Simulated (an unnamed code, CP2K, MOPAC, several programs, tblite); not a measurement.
Energy against volume for RbSnI3, cubic perovskite, at fixed shape and fractional coordinates, computed by several methods (PBE and r2SCAN, where shown, with plane waves in the unnamed code); the cell shown is that of r2SCAN. The symmetry is Pm-3m (No. 221, cubic); conventional cell a = 6.224 Å, 48.22 Å³ an atom. Rb has 12 I at 4.40 Å; Sn has 6 I at 3.11 Å; I has 2 Sn at 3.11 Å and 4 Rb at 4.40 Å. (Calculated; spin-unpolarised; the phase may be known or hypothetical.) Energies count from each curve's lowest point; fits are third-order Birch-Murnaghan.

```yaml
crystal:
  lattice:
    - [6.22413, 0.00000, 0.00000]
    - [0.00000, 6.22413, 0.00000]
    - [0.00000, 0.00000, 6.22413]
  atoms:
    - { symbol: Rb, position: [0.00000, 0.00000, 0.00000] }
    - { symbol: Sn, position: [0.50000, 0.50000, 0.50000] }
    - { symbol: I, position: [0.50000, 0.50000, 0.00000] }
    - { symbol: I, position: [0.50000, 0.00000, 0.50000] }
    - { symbol: I, position: [0.00000, 0.50000, 0.50000] }
```

PBE/DZVP (CP2K), on the shape of the cell shown:
```tsv
V (Å³/atom)	E (meV/atom)
42.437	64.18
45.331	18.88
48.224	0.00
51.118	0.18
54.011	14.12
```
V₀ = 49.60 Å³ an atom and B₀ = 15 GPa.

PBE, on the shape of its own relaxed cell:
```csv
V (Å³/atom),E (meV/atom)
46.494,10.36
47.978,2.60
49.462,0.00
50.946,1.75
52.429,7.19
```
V₀ = 49.57 Å³ an atom and B₀ = 15 GPa.

PM7 (MOPAC), on the shape of the cell shown, as a cluster of 40 atoms at the zone centre:
```
V (Å³/atom)  E (meV/atom)
     42.437         66.25
     45.331          0.00
     48.224         13.69
     51.118         78.54
     54.011        174.75
```
V₀ = 46.12 Å³ an atom and B₀ = 62 GPa.

light PBE (260 eV, its own mesh), on the shape of the cell shown:
```csv
V (Å³/atom),E (meV/atom)
44.366,89.71
46.295,69.43
48.224,35.93
50.153,11.40
52.082,0.00
54.011,34.04
```
The points scatter about a smooth fit, as a low cutoff and a light mesh can make them, so no fit is quoted.

GFN2-xTB (tblite), on the shape of the cell shown, as a cluster of 40 atoms at the zone centre:
```tsv
V (Å³/atom)	E (meV/atom)
42.437	201.81
45.331	104.37
48.224	43.89
51.118	11.07
54.011	0.00
```
The lowest point is an end point, so the minimum isn't bracketed.

Wall time of the runs, where recorded: PBE single point in the unnamed code (11 runs, 5 atoms), 0.76 to 2.9 s each on 2 threads. They ran on Arm Neoverse V2. The hosts were shared, and the unnamed code was a development build.
